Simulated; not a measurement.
This Ti2NO structure is the end of a relaxation. The cell was found from a structure generator's guess, not taken from experiment.

Computed with an electronic-structure code, DFT PBE, scalar-relativistic, plane waves, PAW. Cutoff 420 eV, Γ-centred mesh, Gaussian smearing, collinear spin.

```cif
data_structure
_symmetry_space_group_name_H-M 'P 1'
_symmetry_Int_Tables_number 1
_cell_length_a 2.8720
_cell_length_b 2.8720
_cell_length_c 5.5103
_cell_angle_alpha 90.000
_cell_angle_beta 90.000
_cell_angle_gamma 120.000
_cell_volume 39.36
loop_
_atom_site_label
_atom_site_type_symbol
_atom_site_fract_x
_atom_site_fract_y
_atom_site_fract_z
_atom_site_occupancy
Ti1 Ti 0.66667 0.33333 0.75917 1
Ti2 Ti 0.66667 0.33333 0.24083 1
N1 N 0.00000 0.00000 0.00000 1
O1 O 0.00000 0.00000 0.50000 1
```

The zero of energy is the elements' standard structures at the same level (N₂, O₂ as molecules); no fitted shifts are applied.

**Question.** Find its symmetry and describe it.

**Answer.** P-6m2 (No. 187), with N and O ordered on tungsten carbide sites. Conventional cell: a = 2.872 Å, c = 5.510 Å. Around Ti lie 3 N at 2.12 Å, 3 O at 2.19 Å, 1 Ti at 2.65 Å and 7 Ti at 2.86–2.87 Å; N has 6 Ti at 2.12 Å; around O lie 6 Ti at 2.19 Å.

**Question.** How far does it lie from the elements in energy?

**Answer.** −1.95 eV/atom.

**Question.** Is it a metal?

**Answer.** Yes, bands cross the Fermi level on the 18×18×8 mesh.

**Question.** Which magnetic moments does it keep?

**Answer.** 0.21 μB per atom net, the space between the atoms included; by site: Ti 0.2 (×2) μB.

The last run used collinear spin, an 18×18×8 mesh (in the run's order of axes) for its 4-atom cell and Gaussian smearing of 0.10 eV. The magnetic state reached may not be the lowest. Symmetry constrained the relaxation, so the result can be a saddle point. Another cell of Ti2NO relaxed alike but without spin, in R-3m, lies 153 meV/atom lower, so this cell isn't the stable form at this level.

Wall-clock times with 4 atoms in the input, where recorded: PBE single point, 6.4 s; PBE cell relaxation (3 runs), 43 s to 2.9 min each. They ran on one thread of Intel Xeon Platinum 8375C (Ice Lake). Launch command: `dft run input.yaml --threads 1 --pin off --max-ram 2560MiB --backend cpu --events-out ev --progress --plain --runs-dir out`. This isn't a like-for-like benchmark. The hosts were shared with other jobs. The program was a development build.
